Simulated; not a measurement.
## Phonon-limited resistivity of HfMo2 in the C11b ordering

Wanted: the electron–phonon coupling λ, α²F(ω) and the phonon-limited resistivity of HfMo2 in the C11b ordering, on meshes from cheap to dear.

Method: DFT PBE, scalar-relativistic, plane waves, PAW.

The structure was built from a prototype and need not be the compound's stable phase.

## Step 1: The structure

The structure is tetragonal, space group I4/mmm (No. 139). The conventional cell has a = 3.296 Å, b = 3.296 Å, c = 9.888 Å, α = 90.00°, β = 90.00°, γ = 90.00°. Nearest to Hf lie 8 Mo at 2.85 Å. Nearest to Mo lie 4 Hf at 2.85 Å and 4 Mo at 2.85 Å. Farther neighbours are not listed.

## Step 2: Rough relaxation

The start is far from rest, so a relaxation with loose thresholds does the first part.

input.yaml reads:

```yaml
crystal:
  lattice:
    - [3.29586, 0.0, 0.0]
    - [0.0, 3.29586, 0.0]
    - [1.64793, 1.64793, 4.94379]
  atoms:
    - { symbol: Hf, position: [0.0, 0.0, 0.0] }
    - { symbol: Mo, position: [0.66666667, 0.66666667, 0.66666667] }
    - { symbol: Mo, position: [0.33333333, 0.33333333, 0.33333333] }
kpoints:
  mp_grid: { grid: [6, 6, 6] }
hamiltonian:
  xc: pbe
scf:
  occupations: { method: gaussian, width: 0.1 }
output:
  forces: true
  stress: true
  eigenvalues: true
relax:
  adjacent_minimum: "off"
  f_tol: 0.05
  max_steps: 80
  cell: { stress_tol: 0.5 }
```

The run is started by

```bash
> dft run input.yaml --threads 4 --pin off --max-ram 8192MiB --backend cpu --events-out ev --progress --plain --runs-dir out
```

Numbers of over 12 decimals in the logs are rounded to 6 here.

The program printed:

```text
The last accepted step is kept in <dir> (removed where the run ends without a failure and the disk answers)
Engine: dft, aarch64-unknown-linux-gnu
Pseudopotentials: kind: paw
Pseudopotential: Hf, paw, valence charge 26, recommended cutoff 420 eV (normal), Hf.paw
Pseudopotential: Mo, paw, valence charge 14, recommended cutoff 420 eV (normal), Mo.paw
Functional definition: PBE
  parameter kappa = 0.804
  parameter beta = 0.066725
  exchange = pbe_x(kappa = kappa, mu = beta*pi^2/3)
  correlation = pbe_c(beta = beta)
Crystal: 3 atoms, lattice volume = 53.703 Å³
Basis set: ecut = 420 eV, 1045 PW (Γ), exchange–correlation on 48×48×80 points (8 copies of the dense FFT grid, shifted against one another)
Bands: 33, of which v1, the nominal top of the filled ones, is band 27 counted from 1 (26 counted from 0)
Symmetry: 16 space group operations
Space group: I4/mmm (ITA 139), of the structure as read, at distance tolerance 3.8e-5 Å
k-points: 30 of 216
Non-local potential: Hf, projectors of the file, l = 0: 3, l = 1: 2, l = 2: 2, l = 3: 3
Non-local potential: Mo, projectors of the file, l = 0: 3, l = 1: 2, l = 2: 2, l = 3: 1
PAW form: soft (Blöchl's): semilocal exchange-correlation on the pseudo side does not see the compensation charge
PAW one-centre angular grid: Hf, 590 points (default); XC on 64 Gauss nodes
PAW one-centre angular grid: Mo, 590 points (default); XC on 64 Gauss nodes
Initial density: superposition of atomic densities (neutral atoms: chi_scale 0, normalization atom), corrected by the library's trained network
Initial wavefunctions: pseudopotential atomic-orbital guess
Functional: x = pbe(κ = 0.804, μ = 0.219515), c = pbe(β = 0.066725)
SCF iter   1: F=—  HF=-25633.417925 eV  |F-HF|=—  |Δ(HF+E_count)|=         —  Δρ=5.86e-3  dr2=5.04e-2  ethr=1.77e-3  ⟨swp⟩=4.8  Hψ=3255  notcnv=0
preconditioner: auto → Kerker (q_TF=auto, 2.731 Å⁻¹)  [metal: Δε(μ)=0.032 eV  Ē_g=18.467 eV  σ=0.100 eV  W_gap=0.18  n_scr=24 (ndim 8)  ℏωp=35.1 eV  f_vac=0.000  D(μ)=3.20/eV (n_scr^D=32)]
SCF iter   2: F=—  HF=-25633.414952 eV  |F-HF|=—  |Δ(HF+E_count)|=   2.97e-3  Δρ=3.39e-3  dr2=1.66e-2  ethr=9.34e-5  ⟨swp⟩=1.0  Hψ=1230  notcnv=0
SCF iter   3: F=—  HF=-25633.412820 eV  |F-HF|=—  |Δ(HF+E_count)|=   2.13e-3  Δρ=4.79e-4  dr2=1.32e-4  ethr=3.08e-5  ⟨swp⟩=2.0  Hψ=1182  notcnv=0
SCF iter   4: F=—  HF=-25633.412673 eV  |F-HF|=—  |Δ(HF+E_count)|=   1.47e-4  Δρ=3.05e-4  dr2=4.54e-5  ethr=2.45e-7  ⟨swp⟩=2.0  Hψ=1768  notcnv=0
SCF iter   5: F=—  HF=-25633.412657 eV  |F-HF|=—  |Δ(HF+E_count)|=   1.62e-5  Δρ=7.84e-5  dr2=2.94e-6  ethr=8.41e-8  ⟨swp⟩=2.0  Hψ=1403  notcnv=0
SCF iter   6: F=—  HF=-25633.412657 eV  |F-HF|=—  |Δ(HF+E_count)|=   5.29e-7  Δρ=1.77e-5  dr2=2.66e-7  ethr=5.44e-9  ⟨swp⟩=2.3  Hψ=1339  notcnv=0
SCF iter   7: F=-25633.412657 eV  HF=-25633.412657 eV  |F-HF|=2.59e-8  |Δ(HF+E_count)|=   1.62e-8  Δρ=4.48e-6  dr2=9.50e-9  ethr=1.85e-10  ⟨swp⟩=7.5  Hψ=3739  notcnv=0
SCF 1 converged in 7 iterations: F = -25633.412657 eV  dr2 = 9.50e-9
  greatest PAW one-centre occupation: 0.999 electrons in one spin orbital (limit 2), on the Hf atom at site 0 (counted from 0), in its partial waves of l = 0
relax step   1: F+E_penalty+E_count = -25633.41265655 eV  Δ(F+E_penalty+E_count) = +0.000e0 eV  max|allowed force component| = 2.021e0 eV/Å  Δτ_max = 0.0000 Å  P = -6.060 GPa  Ω = 53.703 Å³  (7 SCF iters, dr2 threshold 1.00e-7 eV, accepted)
Crystal: 3 atoms, lattice volume = 51.163 Å³
Basis set: ecut = 420 eV, 989 PW (Γ), exchange–correlation on 48×48×80 points (8 copies of the dense FFT grid, shifted against one another)
Initial density: handed on by an earlier stage of this run
Initial wavefunctions: those handed on with the density
iter 1 solved again at ethr=5.11e-4 eV; its pass at ethr=3.10e-3 eV (dr2=2.76e-1 eV) is discarded
SCF iter   1: F=—  HF=-25633.549866 eV  |F-HF|=—  |Δ(HF+E_count)|=         —  Δρ=2.78e-2  dr2=2.77e-1  ethr=5.11e-4  ⟨swp⟩=1.0  Hψ=4853  notcnv=0
preconditioner: auto → Kerker (q_TF=auto, 2.753 Å⁻¹)  [metal: Δε(μ)=0.077 eV  Ē_g=18.717 eV  σ=0.100 eV  W_gap=0.39  n_scr=24 (ndim 8)  ℏωp=36.0 eV  f_vac=0.000  D(μ)=1.92/eV (n_scr^D=12)]
SCF iter   2: F=—  HF=-25633.507839 eV  |F-HF|=—  |Δ(HF+E_count)|=   4.20e-2  Δρ=1.66e-2  dr2=1.10e-1  ethr=5.11e-4  ⟨swp⟩=2.0  Hψ=1136  notcnv=0
SCF iter   3: F=—  HF=-25633.488215 eV  |F-HF|=—  |Δ(HF+E_count)|=   1.96e-2  Δρ=2.08e-3  dr2=4.36e-3  ethr=2.04e-4  ⟨swp⟩=2.1  Hψ=1816  notcnv=0
SCF iter   4: F=—  HF=-25633.488304 eV  |F-HF|=—  |Δ(HF+E_count)|=   8.95e-5  Δρ=1.19e-3  dr2=5.08e-4  ethr=8.08e-6  ⟨swp⟩=2.0  Hψ=1796  notcnv=0
SCF iter   5: F=—  HF=-25633.487349 eV  |F-HF|=—  |Δ(HF+E_count)|=   9.56e-4  Δρ=3.88e-4  dr2=6.43e-5  ethr=9.41e-7  ⟨swp⟩=2.8  Hψ=1886  notcnv=0
SCF iter   6: F=—  HF=-25633.487333 eV  |F-HF|=—  |Δ(HF+E_count)|=   1.58e-5  Δρ=6.74e-5  dr2=2.60e-6  ethr=1.19e-7  ⟨swp⟩=2.0  Hψ=1198  notcnv=0
SCF iter   7: F=—  HF=-25633.487333 eV  |F-HF|=—  |Δ(HF+E_count)|=   6.41e-7  Δρ=1.79e-5  dr2=2.09e-7  ethr=5.56e-10  ⟨swp⟩=6.4  Hψ=4371  notcnv=0
SCF iter   8: F=-25633.487332 eV  HF=-25633.487332 eV  |F-HF|=1.61e-8  |Δ(HF+E_count)|=   7.96e-8  Δρ=4.08e-6  dr2=1.25e-8  ethr=3.87e-10  ⟨swp⟩=4.0  Hψ=3226  notcnv=0
SCF 2 converged in 8 iterations: F = -25633.487332 eV  dr2 = 1.25e-8
relax step   2: F+E_penalty+E_count = -25633.48733247 eV  Δ(F+E_penalty+E_count) = -7.468e-2 eV  max|allowed force component| = 2.447e0 eV/Å  Δτ_max = 0.1950 Å  P = +8.723 GPa  Ω = 51.163 Å³  energy of the carried Pulay correction = +7.805e-4 eV  (8 SCF iters, dr2 threshold 3.00e-7 eV, accepted)
Crystal: 3 atoms, lattice volume = 52.861 Å³
Basis set: ecut = 420 eV, 1005 PW (Γ), exchange–correlation on 48×48×80 points (8 copies of the dense FFT grid, shifted against one another)
iter 1 solved again at ethr=1.58e-4 eV; its pass at ethr=3.10e-3 eV (dr2=8.51e-2 eV) is discarded
SCF iter   1: F=—  HF=-25633.735505 eV  |F-HF|=—  |Δ(HF+E_count)|=         —  Δρ=1.56e-2  dr2=8.61e-2  ethr=1.58e-4  ⟨swp⟩=1.0  Hψ=5087  notcnv=0
preconditioner: auto → Kerker (q_TF=auto, 2.738 Å⁻¹)  [metal: Δε(μ)=0.059 eV  Ē_g=18.655 eV  σ=0.100 eV  W_gap=0.32  n_scr=20 (ndim 8)  ℏωp=35.4 eV  f_vac=0.000  D(μ)=2.65/eV (n_scr^D=24)]
SCF iter   2: F=—  HF=-25633.724622 eV  |F-HF|=—  |Δ(HF+E_count)|=   1.09e-2  Δρ=9.24e-3  dr2=3.08e-2  ethr=1.58e-4  ⟨swp⟩=1.0  Hψ=990  notcnv=0
SCF iter   3: F=—  HF=-25633.720714 eV  |F-HF|=—  |Δ(HF+E_count)|=   3.91e-3  Δρ=1.25e-3  dr2=1.11e-3  ethr=5.70e-5  ⟨swp⟩=2.0  Hψ=1623  notcnv=0
SCF iter   4: F=—  HF=-25633.720001 eV  |F-HF|=—  |Δ(HF+E_count)|=   7.13e-4  Δρ=7.80e-4  dr2=2.94e-4  ethr=2.05e-6  ⟨swp⟩=2.2  Hψ=1820  notcnv=0
SCF iter   5: F=—  HF=-25633.719957 eV  |F-HF|=—  |Δ(HF+E_count)|=   4.44e-5  Δρ=1.69e-4  dr2=1.43e-5  ethr=5.45e-7  ⟨swp⟩=2.2  Hψ=1506  notcnv=0
SCF iter   6: F=—  HF=-25633.719956 eV  |F-HF|=—  |Δ(HF+E_count)|=   1.28e-6  Δρ=3.72e-5  dr2=6.97e-7  ethr=2.65e-8  ⟨swp⟩=2.6  Hψ=1750  notcnv=0
SCF iter   7: F=-25633.719956 eV  HF=-25633.719956 eV  |F-HF|=2.28e-8  |Δ(HF+E_count)|=   4.74e-9  Δρ=7.54e-6  dr2=2.71e-8  ethr=5.56e-10  ⟨swp⟩=6.1  Hψ=4298  notcnv=0
SCF 3 converged in 7 iterations: F = -25633.719956 eV  dr2 = 2.71e-8
relax step   3: F+E_penalty+E_count = -25633.71995574 eV  Δ(F+E_penalty+E_count) = -2.326e-1 eV  max|allowed force component| = 4.432e-1 eV/Å  Δτ_max = 0.0919 Å  P = -2.261 GPa  Ω = 52.861 Å³  energy of the carried Pulay correction = +2.545e-4 eV  (7 SCF iters, dr2 threshold 3.00e-7 eV, accepted)
[...]
relax step   4: F+E_penalty+E_count = -25633.73325686 eV  Δ(F+E_penalty+E_count) = -1.330e-2 eV  max|allowed force component| = 1.197e-1 eV/Å  Δτ_max = 0.0130 Å  P = -0.044 GPa  Ω = 52.357 Å³  energy of the carried Pulay correction = +4.089e-4 eV  (6 SCF iters, dr2 threshold 3.00e-7 eV, accepted)
[...]
relax step   5: F+E_penalty+E_count = -25633.73397051 eV  Δ(F+E_penalty+E_count) = -7.137e-4 eV  max|allowed force component| = 3.061e-3 eV/Å  Δτ_max = 0.0050 Å  P = +0.142 GPa  Ω = 52.358 Å³  energy of the carried Pulay correction = +4.085e-4 eV  (6 SCF iters, dr2 threshold 3.00e-7 eV, accepted)
Initial wavefunctions: pseudopotential atomic-orbital guess (no wavefunctions were taken with the density)
iter 1 solved again at ethr=2.54e-8 eV; its pass at ethr=3.10e-3 eV (dr2=1.37e-5 eV) is discarded
SCF iter   1: F=—  HF=-25633.733594 eV  |F-HF|=—  |Δ(HF+E_count)|=         —  Δρ=8.29e-5  dr2=3.82e-7  ethr=2.54e-8  ⟨swp⟩=3.0  Hψ=6107  notcnv=0
preconditioner: auto → Kerker (q_TF=auto, 2.742 Å⁻¹)  [metal: Δε(μ)=0.040 eV  Ē_g=18.654 eV  σ=0.100 eV  W_gap=0.22  n_scr=20 (ndim 8)  ℏωp=35.6 eV  f_vac=0.000  D(μ)=2.57/eV (n_scr^D=24)]
SCF iter   2: F=—  HF=-25633.733583 eV  |F-HF|=—  |Δ(HF+E_count)|=   1.08e-5  Δρ=4.49e-5  dr2=1.85e-7  ethr=7.08e-10  ⟨swp⟩=2.2  Hψ=1769  notcnv=0
SCF iter   3: F=—  HF=-25633.733583 eV  |F-HF|=—  |Δ(HF+E_count)|=   4.38e-7  Δρ=2.28e-5  dr2=3.75e-8  ethr=3.43e-10  ⟨swp⟩=2.4  Hψ=1583  notcnv=0
iter 4 did not close the SCF: its close was put off for the readings that it lacked (scf_convergence_deferred on its scf_iter line)
SCF iter   4: F=-25633.733583 eV  HF=-25633.733583 eV  |F-HF|=3.38e-10  |Δ(HF+E_count)|=   1.58e-7  Δρ=1.83e-6  dr2=1.14e-9  ethr=6.95e-11  ⟨swp⟩=2.0  Hψ=1761  notcnv=0
iter 5 did not close the SCF: its close was put off for the readings that it lacked (scf_convergence_deferred on its scf_iter line)
SCF iter   5: F=-25633.733583 eV  HF=-25633.733583 eV  |F-HF|=5.09e-11  |Δ(HF+E_count)|=  2.36e-10  Δρ=3.81e-7  dr2=4.50e-11  ethr=2.11e-12  ⟨swp⟩=2.0  Hψ=1789  notcnv=0
SCF iter   6: F=-25633.733583 eV  HF=-25633.733583 eV  |F-HF|=1.09e-11  |Δ(HF+E_count)|=  3.64e-12  Δρ=8.36e-8  dr2=4.08e-12  ethr=1.00e-12  ⟨swp⟩=2.3  Hψ=2757  notcnv=0
SCF 6 converged in 6 iterations: F = -25633.733583 eV  dr2 = 4.08e-12
relax step   6: F+E_penalty+E_count = -25633.73358338 eV  Δ(F+E_penalty+E_count) = +3.871e-4 eV  max|allowed force component| = 3.112e-3 eV/Å  Δτ_max = 0.0000 Å  P = +0.142 GPa  Ω = 52.358 Å³  stress off target by 1.69e-1 GPa  SCF on the basis re-selected at this cell (its energy is not comparable with the rows above)  (6 SCF iters)
basis re-selected at this cell: Δ(F+E_penalty+E_count) = +3.871e-4 eV, ΔP = +0.000 GPa vs the last step (what re-selecting the basis moved, of the pressure what is left beyond the Pulay correction that the steps carried, after the strain that the cell walked since its last selection, with what the two solves' SCF thresholds leave and, on support functions, any second-order correction that the steps lacked; it is no m [...]
SCF converged after 6 iterations
Free energy (F): -25633.733583 eV
Harris-Foulkes:  -25633.733583 eV  (|F-HF|=1.09e-11)
Internal energy: -25633.720739 eV  (E = F + TS)
E sigma→0 (E₀):  -25633.727161 eV
Entropy (-TS):   -0.012845 eV (-4.282 meV/atom)
Fermi energy:    20.587130 eV
--- Per-component energies (eV) ---
  E_band       = -34.293829
  E_kinetic    = 1308.510975
  E_local      = -6794.911020  (includes V_loc(G=0)·N_el)
  E_nonlocal   = -956.750844
  E_hartree    = 3001.258756
  E_xc         = -667.886107
  E_vxc        = -725.273706  (∫ρ·V_xc dr)
  E_paw        = -13331.604409  (= ΣΔE_a)
  E_vpaw       = 1131.613286  (= ΣTr[D̂ρ^β])
  E_aug_tail   = 0.000086  (compensation charges beyond the density's cutoff)
  E_ewald      = -8192.338176
  E_smearing   = -0.012845  (= −TS)
  E_closure    = 0.000000  (closes the sum)
  Σ components = -25633.733583   (vs F -25633.733583, Δ=0.00e0)
--- Forces (eV/Å), atoms counted from 1 ---
  atom   1  Hf    -0.00000000     0.00000000     0.00000000
  atom   2  Mo    -0.00000000    -0.00000000     0.00311234
  atom   3  Mo     0.00000000     0.00000000    -0.00311234
  max |Σ_I F_I| component: 3.47e-18 eV/Å
--- Stress (GPa, compression-positive) ---
        0.168597      -0.000000      -0.000000
       -0.000000       0.168597       0.000000
       -0.000000       0.000000       0.089457
  P = ⅓ Tr σ = 0.1422 GPa (1.422 kbar)
--- Band table (eV; the first three rows and the last of 30) ---
  k-point 0: bands = [... 23 lower, 18.6014, 20.2615, 20.2615, 20.2615, 21.9441, 21.9441, 23.3784, 23.7199, ... 2 higher]
  k-point 1: bands = [... 23 lower, 19.0205, 20.2569, 20.2569, 20.3110, 21.6111, 21.6111, 23.0360, 23.3963, ... 2 higher]
  k-point 2: bands = [... 23 lower, 19.9330, 20.2578, 20.2578, 20.4209, 21.1561, 21.1561, 22.1670, 23.1505, ... 2 higher]
  k-point 29: bands = [... 23 lower, 18.8730, 18.9068, 19.4092, 21.3407, 22.2572, 22.8324, 23.3768, 23.3985, ... 2 higher]
--- Relaxed structure (5 steps of the walk, 5 accepted, 1 SCFs on fresh bases) ---
  F+E_penalty+E_count = -25633.73358338 eV   max|allowed force component| = 3.112e-3 eV/Å   (the final SCF, on the basis selected at the relaxed cell)
  cell:  # Å, volume = 52.3583 Å³
    - [3.223960, 0, 0]
    - [0, 3.223960, 0]
    - [1.611980, 1.611980, 5.037396]
  atoms:
    - { symbol: Hf, position: [-4.67852525013347e-19, -4.678525250133504e-19, 9.357050500266967e-19] }
    - { symbol: Mo, position: [0.678914, 0.678914, 0.642173] }
    - { symbol: Mo, position: [0.321086, 0.321086, 0.357827] }
```

Elapsed: 5.3 s, on 4 threads of Arm Neoverse V2, shared host; peak memory 0.39 GiB.

Relaxation path:

```tsv
step	energy less that of the first step (eV)	largest force component (eV/Å)	pressure (GPa)	volume (Å³)
1	0.0000	2.0211	-6.06	53.70
2	-0.0747	2.4471	8.72	51.16
3	-0.3073	0.4432	-2.26	52.86
4	-0.3206	0.1197	-0.04	52.36
5	-0.3213	0.0031	0.14	52.36
6*	-0.3209	0.0031	0.14	52.36
```

Relaxation steps marked * repeat the geometry before them on a plane-wave basis chosen anew for their cell, so energy and pressure can jump there.

Forces are held to the 16 operations that the run works with; a distortion that breaks them can't arise in this run.

```tsv
conventional cell, symmetrised	before	after	change
a (Å)	3.296	3.224	-2.2 %
b (Å)	3.296	3.224	-2.2 %
c (Å)	9.888	10.075	+1.9 %
volume (Å³/atom)	17.90	17.45	-2.5 %
```

The atoms that moved most (Å, as changes of fractional coordinates times the final cell):

```tsv
atom	dx	dy	dz	length
Mo2	0.000	0.000	-0.123	0.123
Mo3	0.000	0.000	0.123	0.123
```

Final coordinates:

```xyz
3
Lattice="3.2240 0.0000 0.0000 0.0000 3.2240 0.0000 1.6120 1.6120 5.0374" Properties=species:S:1:pos:R:3 pbc="T T T"
Hf    0.0000    0.0000    0.0000
Mo    3.2240    3.2240    3.2349
Mo    1.6120    1.6120    1.8025
```

This step gave:

```yaml
pressure: 0.1422 GPa
volume_per_atom: 17.45 Å³
metallic_on_mesh: yes
gap_on_the_k_mesh: 0 eV
```

The largest force is now 0.0031 eV/Å and the largest stress component 0.17 GPa.

(Part 1 of 4 ends here.)

[Logs are printed without paths, hosts, clocks, repeated set-up lines and the standing remarks that a program may print on its own settings, such as how far it seeks lower states.]

[Hosts, paths, dates, database ids (printed as entryN), source tags and the programs' standing remarks are cut or masked in the printed files.]
